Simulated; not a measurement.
Input

```yaml
crystal:
  lattice:
    - [-1.3182840642, 1.3182840642, 1.3182840642]
    - [1.3182840642, -1.3182840642, 1.3182840642]
    - [1.3182840642, 1.3182840642, -1.3182840642]
  atoms:
    - { symbol: Ni, position: [0.0, 0.0, 0.0] }
hamiltonian:
  xc: pbesol
  pseudopotentials:
    kind: paw
    paw:
      Ni: "pseudopotentials/Ni.paw"
basis:
  ecutwfc: 420
  fft_grid_basis: typed
kpoints:
  mp_grid: { grid: [18, 18, 18], shift: [0, 0, 0] }
magnetization:
  spin_polarized: false
scf:
  occupations: { method: fermi_dirac, width: 0.1 }
  lower_state_search: "off"
output:
  stress: true
```

and its output:

```
Warning: the record states the generating functional pbe (its physics header spells it `PBE`), which answers neither for hamiltonian.xc's functional nor for the pbesol family's — results may be inconsistent (PPs are generated against a specific XC)
Engine: dft, x86_64-unknown-linux-gnu
Pseudopotentials: kind: paw
Pseudopotential: Ni, paw, valence charge 18, recommended cutoff 420 eV (normal) 
Functional definition: PBEsol
  exchange = pbesol_x
  correlation = pbesol_c
Crystal: 1 atoms, lattice volume = 9.164 Å³
Basis set: ecut = 420 eV, 177 PW (Γ)
Bands: 13, of which v1, the nominal top of the filled ones, is band 9 counted from 1 (8 counted from 0)
Symmetry: 48 space group operations
Space group: Im-3m (ITA 229), of the structure as read, at distance tolerance 2.1e-5 Å
k-points: 195 of 5832
Non-local potential: Ni, projectors of the file, l = 0: 3, l = 1: 2, l = 2: 3, l = 3: 1
PAW form: soft (Blöchl's): semilocal exchange-correlation on the pseudo side does not see the compensation charge
PAW frozen core: Ni, regenerated for the run's functional, and the local potential with it (the file was generated under x = pbe(κ = 0.804, μ = 0.2195149727645171), c = pbe(β = 0.06672455060314922))
PAW one-centre angular grid: Ni, 590 points (default); XC on 64 Gauss nodes
Initial density: superposition of atomic densities (neutral atoms: chi_scale 0, normalization atom), corrected by the library's trained network
Initial wavefunctions: pseudopotential atomic-orbital guess
Functional: x = pbesol(κ = 0.804, μ = 0.12345679012345678), c = pbesol(β = 0.046)
SCF iter   1: F=—  HF=-5804.761353 eV  |F-HF|=—  |Δ(HF+E_count)|=         —  Δρ=2.61e-2  dr2=3.13e-2  ethr=1.77e-3  ⟨swp⟩=5.2  Hψ=13673  notcnv=0
SCF iter   2: F=—  HF=-5804.754346 eV  |F-HF|=—  |Δ(HF+E_count)|=   7.01e-3  Δρ=2.30e-3  dr2=1.89e-4  ethr=1.74e-4  ⟨swp⟩=2.0  Hψ=4766  notcnv=0
SCF iter   3: F=—  HF=-5804.754450 eV  |F-HF|=—  |Δ(HF+E_count)|=   1.05e-4  Δρ=9.26e-4  dr2=2.84e-5  ethr=1.05e-6  ⟨swp⟩=2.3  Hψ=3862  notcnv=0
SCF iter   4: F=—  HF=-5804.754486 eV  |F-HF|=—  |Δ(HF+E_count)|=   3.62e-5  Δρ=6.16e-5  dr2=1.39e-7  ethr=1.58e-7  ⟨swp⟩=2.3  Hψ=4275  notcnv=0
iter 5 did not close the SCF: its close was put off for the readings that it lacked (scf_convergence_deferred on its scf_iter line)
SCF iter   5: F=-5804.754486 eV  HF=-5804.754486 eV  |F-HF|=7.77e-10  |Δ(HF+E_count)|=   5.65e-8  Δρ=2.93e-6  dr2=1.55e-10  ethr=7.72e-10  ⟨swp⟩=2.5  Hψ=4224  notcnv=0
SCF iter   6: F=-5804.754486 eV  HF=-5804.754486 eV  |F-HF|=1.82e-12  |Δ(HF+E_count)|=  5.57e-10  Δρ=2.17e-7  dr2=1.97e-12  ethr=1.00e-12  ⟨swp⟩=2.0  Hψ=8512  notcnv=0
SCF 1 converged in 6 iterations: F = -5804.754486 eV  dr2 = 1.97e-12
SCF converged after 6 iterations
Free energy (F): -5804.754486 eV
Harris-Foulkes:  -5804.754486 eV  (|F-HF|=1.82e-12)
Internal energy: -5804.701992 eV  (E = F + TS)
E sigma→0 (E₀):  -5804.728239 eV
Entropy (-TS):   -0.052494 eV (-52.494 meV/atom)
Fermi energy:    22.085162 eV
--- Per-component energies (eV) ---
  E_band       = -215.655743
  E_kinetic    = 286.653767
  E_local      = -3149.960150  (includes V_loc(G=0)·N_el)
  E_nonlocal   = 636.160449
  E_hartree    = 1322.413615
  E_xc         = -86.272531
  E_vxc        = -111.715368  (∫ρ·V_xc dr)
  E_paw        = -1594.029366  (= ΣΔE_a)
  E_vpaw       = -521.622055  (= ΣTr[D̂ρ^β])
  E_aug_tail   = 0.000444  (compensation charges beyond the density's cutoff)
  E_ewald      = -3219.865510
  E_core_change = 0.197289  (= ΣΔE_core)
  E_smearing   = -0.052494  (= −TS)
  E_closure    = -0.000000  (closes the sum)
  Σ components = -5804.754486   (vs F -5804.754486, Δ=0.00e0)
--- Stress (GPa, compression-positive) ---
       39.444418      -0.000000      -0.000000
        0.000000      39.444418      -0.000000
        0.000000      -0.000000      39.444418
  P = ⅓ Tr σ = 39.4444 GPa (394.444 kbar)
```

Timing: the PBEsol equation of state behind this took 0.57 s of wall time on 2 threads (processor not recorded). The program was a development build.
